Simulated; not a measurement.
input.yaml

```yaml
crystal:
  lattice:
    - [3.9630058424, 0.0, 0.0]
    - [-1.9815029212, 3.4320637348, 0.0]
    - [0.0, 0.0, 2.4391648427]
  atoms:
    - { symbol: Co, position: [1.0, 1.0, 0.0], spin: 1.692 }
    - { symbol: Co, position: [0.3333333333, 0.6666666667, 0.5], spin: 1.75 }
    - { symbol: Co, position: [0.6666666667, 0.3333333333, 0.5], spin: 1.75 }
hamiltonian:
  xc: pbe
  pseudopotentials:
    kind: paw
    paw:
      Co: "pseudopotentials/Co.paw"
basis:
  ecutwfc: 420
  fft_grid_basis: typed
kpoints:
  mp_grid: { grid: [12, 12, 17], shift: [0, 0, 0] }
magnetization:
  spin_polarized: true
scf:
  occupations: { method: fermi_dirac, width: 0.05 }
```

Terminal output

```
Engine: dft, x86_64-unknown-linux-gnu
Pseudopotentials: kind: paw
Pseudopotential: Co, paw, valence charge 17, recommended cutoff 420 eV (normal) 
Functional definition: PBE
  parameter kappa = 0.804
  parameter beta = 0.06672455060314922
  exchange = pbe_x(kappa = kappa, mu = beta*pi^2/3)
  correlation = pbe_c(beta = beta)
Crystal: 3 atoms, lattice volume = 33.176 Å³
Basis set: ecut = 420 eV, 633 PW (Γ)
Bands: 34, of which v1, the nominal top of the filled ones, is band 26 counted from 1 (25 counted from 0)
Symmetry: 24 space group operations
Space group: P6/mmm (ITA 191), of the structure as read, at distance tolerance 3.2e-5 Å
Magnetic group: BNS 191.233 (UNI 1463), of the structure as read, at distance tolerance 3.2e-5 Å
k-points: 171 of 2448
Non-local potential: Co, projectors of the file, l = 0: 3, l = 1: 2, l = 2: 3, l = 3: 1
PAW form: soft (Blöchl's): semilocal exchange-correlation on the pseudo side does not see the compensation charge
PAW one-centre angular grid: Co, 590 points (default); XC on 64 Gauss nodes
Initial density: superposition of atomic densities (chi_scale 0.1, normalization cell)
Starting moments: Σ|m| = 5.192 μB on 3 of 3 sites
Initial wavefunctions: pseudopotential atomic-orbital guess
Functional: x = pbe(κ = 0.804, μ = 0.2195149727645171), c = pbe(β = 0.06672455060314922)
SCF iter   1: F=—  HF=-15377.030065 eV  |F-HF|=—  |Δ(HF+E_count)|=         —  Δρ=1.05e-1 (↑2.11e-2 ↓1.05e-1)  dr2=2.97e0  dr2_m=5.76e-1  M=5.194 μB ∫|m|=5.370 μB  β_m=0.30  ethr=3.10e-3  ⟨swp⟩=5.6  Hψ=39417  notcnv=0
Mixer restart at iter 1: flushing history
SCF iter   2: F=—  HF=-15376.203599 eV  |F-HF|=—  |Δ(HF+E_count)|=   8.26e-1  Δρ=5.08e-2 (↑2.75e-2 ↓5.08e-2)  dr2=2.04e-1  dr2_m=4.45e-1  M=5.239 μB ∫|m|=5.484 μB  β_m=0.40  ethr=3.10e-3  ⟨swp⟩=2.6  Hψ=20346  notcnv=0  defer=426
SCF iter   3: F=—  HF=-15377.314461 eV  |F-HF|=—  |Δ(HF+E_count)|=    1.11e0  Δρ=2.03e-2 (↑2.03e-2 ↓1.76e-2)  dr2=8.78e-3  dr2_m=1.04e-1  M=5.157 μB ∫|m|=5.489 μB  β_m=0.55  ethr=4.00e-4  ⟨swp⟩=2.5  Hψ=18356  notcnv=0  defer=427
SCF iter   4: F=—  HF=-15378.093380 eV  |F-HF|=—  |Δ(HF+E_count)|=   7.79e-1  Δρ=1.22e-2 (↑1.22e-2 ↓8.96e-3)  dr2=8.60e-2  dr2_m=2.57e-3  M=5.039 μB ∫|m|=5.458 μB  β_m=0.77  ethr=1.72e-5  ⟨swp⟩=2.4  Hψ=23453  notcnv=0  defer=427
SCF iter   5: F=—  HF=-15378.224557 eV  |F-HF|=—  |Δ(HF+E_count)|=   1.31e-1  Δρ=2.28e-2 (↑1.29e-2 ↓2.28e-2)  dr2=3.08e-1  dr2_m=1.18e-2  M=4.993 μB ∫|m|=5.441 μB  β_m=0.49  ethr=1.72e-5  ⟨swp⟩=2.9  Hψ=25423  notcnv=0  defer=391  recentre
SCF iter   6: F=—  HF=-15378.213264 eV  |F-HF|=—  |Δ(HF+E_count)|=   1.13e-2  Δρ=3.06e-3 (↑2.07e-3 ↓3.06e-3)  dr2=1.19e-3  dr2_m=1.62e-3  M=4.987 μB ∫|m|=5.436 μB  β_m=0.67  ethr=1.72e-5  ⟨swp⟩=2.5  Hψ=24910  notcnv=0  defer=407
SCF iter   7: F=—  HF=-15378.216507 eV  |F-HF|=—  |Δ(HF+E_count)|=   3.24e-3  Δρ=2.45e-3 (↑2.45e-3 ↓1.03e-3)  dr2=1.88e-3  dr2_m=1.64e-4  M=4.971 μB ∫|m|=5.440 μB  β_m=0.63  ethr=2.33e-6  ⟨swp⟩=2.0  Hψ=22948  notcnv=0  defer=410
SCF iter   8: F=—  HF=-15378.217604 eV  |F-HF|=—  |Δ(HF+E_count)|=   1.10e-3  Δρ=3.91e-4 (↑2.01e-4 ↓3.91e-4)  dr2=2.90e-5  dr2_m=2.13e-5  M=4.978 μB ∫|m|=5.442 μB  β_m=0.82  ethr=2.33e-6  ⟨swp⟩=2.0  Hψ=22358  notcnv=0  defer=407
SCF iter   9: F=—  HF=-15378.217695 eV  |F-HF|=—  |Δ(HF+E_count)|=   9.17e-5  Δρ=8.94e-5 (↑6.29e-5 ↓8.94e-5)  dr2=4.71e-6  dr2_m=1.87e-7  M=4.976 μB ∫|m|=5.442 μB  β_m=0.77  ethr=5.68e-8  ⟨swp⟩=2.0  Hψ=16200  notcnv=0  defer=406
SCF iter  10: F=—  HF=-15378.217699 eV  |F-HF|=—  |Δ(HF+E_count)|=   3.65e-6  Δρ=2.43e-5 (↑2.30e-5 ↓2.43e-5)  dr2=3.97e-7  dr2_m=7.91e-10  M=4.976 μB ∫|m|=5.442 μB  β_m=0.66  ethr=9.23e-9  ⟨swp⟩=2.0  Hψ=19670  notcnv=0  defer=406
SCF iter  11: F=—  HF=-15378.217699 eV  |F-HF|=—  |Δ(HF+E_count)|=   8.16e-8  Δρ=1.02e-5 (↑3.05e-6 ↓1.02e-5)  dr2=2.45e-8  dr2_m=1.09e-8  M=4.976 μB ∫|m|=5.442 μB  β_m=0.83  ethr=7.78e-10  ⟨swp⟩=2.0  Hψ=14827  notcnv=0  defer=406
SCF iter  12: F=—  HF=-15378.217699 eV  |F-HF|=—  |Δ(HF+E_count)|=   3.53e-9  Δρ=6.70e-6 (↑4.10e-6 ↓6.70e-6)  dr2=2.60e-8  dr2_m=7.51e-10  M=4.976 μB ∫|m|=5.442 μB  β_m=0.81  ethr=4.80e-11  ⟨swp⟩=1.1  Hψ=11703  notcnv=0  defer=406
SCF iter  13: F=-15378.217699 eV  HF=-15378.217699 eV  |F-HF|=4.67e-9  |Δ(HF+E_count)|=  8.20e-10  Δρ=3.27e-6 (↑2.63e-6 ↓3.27e-6)  dr2=6.71e-9  dr2_m=1.62e-10  M=4.976 μB ∫|m|=5.442 μB  ethr=4.80e-11  ⟨swp⟩=1.0  Hψ=28995  notcnv=0
SCF 1 converged in 13 iterations: F = -15378.217699 eV  dr2 = 6.71e-9
SCF converged after 13 iterations
Magnetization: 4.9757 μB (27.9879 up, 23.0121 down)
Absolute magnetization: 5.4437 μB (∫|ρ↑−ρ↓|, with the PAW one-centre terms)
Spin contamination: 0.0860 ħ² per cell (⟨S²⟩ above its minimum at these occupations)
Per-site moments (μB) at R_I (Å): [(1.6966014244698397, 1.00615549761375), (1.7444077512352394, 0.9438175270788757), (1.7444077512352396, 0.9438175270788757)]
Free energy (F): -15378.217699 eV
Harris-Foulkes:  -15378.217699 eV  (|F-HF|=4.67e-9)
Internal energy: -15378.201048 eV  (E = F + TS)
E sigma→0 (E₀):  -15378.209374 eV
Entropy (-TS):   -0.016650 eV (-5.550 meV/atom)
Fermi energy:    18.377025 eV
--- Per-component energies (eV) ---
  E_band       = -752.328858
  E_kinetic    = 1360.030848
  E_local      = -8607.530809  (includes V_loc(G=0)·N_el)
  E_nonlocal   = 1363.986719
  E_hartree    = 3606.640083
  E_xc         = -476.482707
  E_vxc        = -614.832896  (∫ρ·V_xc dr)
  E_paw        = -4546.475088  (= ΣΔE_a)
  E_vpaw       = -1467.253375  (= ΣTr[D̂ρ^β])
  E_aug_tail   = 0.000193  (compensation charges beyond the density's cutoff)
  E_ewald      = -8078.370286
  E_smearing   = -0.016650  (= −TS)
  E_closure    = -0.000000  (closes the sum)
  Σ components = -15378.217699   (vs F -15378.217699, Δ=0.00e0)
```

Command:

```sh
dft run input.yaml --threads 1 --pin off --max-ram 3584MiB --backend cpu --events-out ev --progress --plain --runs-dir out
```

On 1 thread of Intel(R) Xeon(R) Platinum 8259CL CPU @ 2.50GHz (Skylake/Cascade Lake) (shared host) this took about 50 s of wall time and 45 s of CPU time.
